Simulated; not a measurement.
All numbers below come from DFT PBE, scalar-relativistic, plane waves, PAW, and for the lanthanide a 4f-in-core norm-conserving potential. Settings: cutoff 690 eV, Γ-centred meshes spaced at most about 0.3 Å⁻¹, and about 0.25 Å⁻¹ or finer for metals (2π included), Gaussian smearing. No spin polarisation in the final relaxations.

Temperature and zero-point effects are left out.

Two relaxed structures of SmH₃:

1. Space group P6_3/mmc (No. 194), hexagonal, a = 4.945 Å, c = 3.915 Å. Around Sm lie 6 H at 2.33 Å and 6 H at 2.48 Å; H has 2 H at 2.20 Å, 2 Sm at 2.33 Å, 2 Sm at 2.48 Å, 4 H at 2.52 Å and 2 H at 2.75 Å.

2. Space group Pm-3m (No. 221), cubic, a = 3.402 Å. Around Sm lie 12 H at 2.41 Å; H has 4 Sm at 2.41 Å and 8 H at 2.41 Å.

**Question.** Which is lower in energy, and by how much?

**Answer.** Cell 1 is lower, by 59 meV/atom. Cell 1 has the Ni3Sn (D0_19) type, space group P6_3/mmc (No. 194), 10.4 Å³/atom and a gap of 0.68 eV on its mesh; cell 2 has the Cu3Au (L1_2) type, space group Pm-3m (No. 221), 9.8 Å³/atom and no gap. The lower one is the more open, so pressure narrows the difference. Both come from invented guesses. A third cell relaxed alike, in Pm-3n, lies 100 meV/atom below the lower of the two.

Kohn–Sham gaps at this level usually fall short of measured ones. The zero gap of Pm-3m may come from the functional, which often closes small gaps. With hydrogen, zero-point motion can shift such differences by 10 meV/atom or more. Cells relaxed within their symmetry can be saddle points.

The lanthanide is trivalent by construction, without f bands, f moments or other valences.

Run times: 3 of the runs behind this (PBE cell relaxation; inputs of 4 to 8 atoms) took 34 to 49 s of wall time each, on one thread of Intel Xeon at 2.7 GHz. Launch command: `dft run input.yaml --threads 1 --pin off --max-ram 2560MiB --backend cpu --events-out ev --progress --plain --runs-dir out`. The hosts were shared with other jobs. The program was a development build.
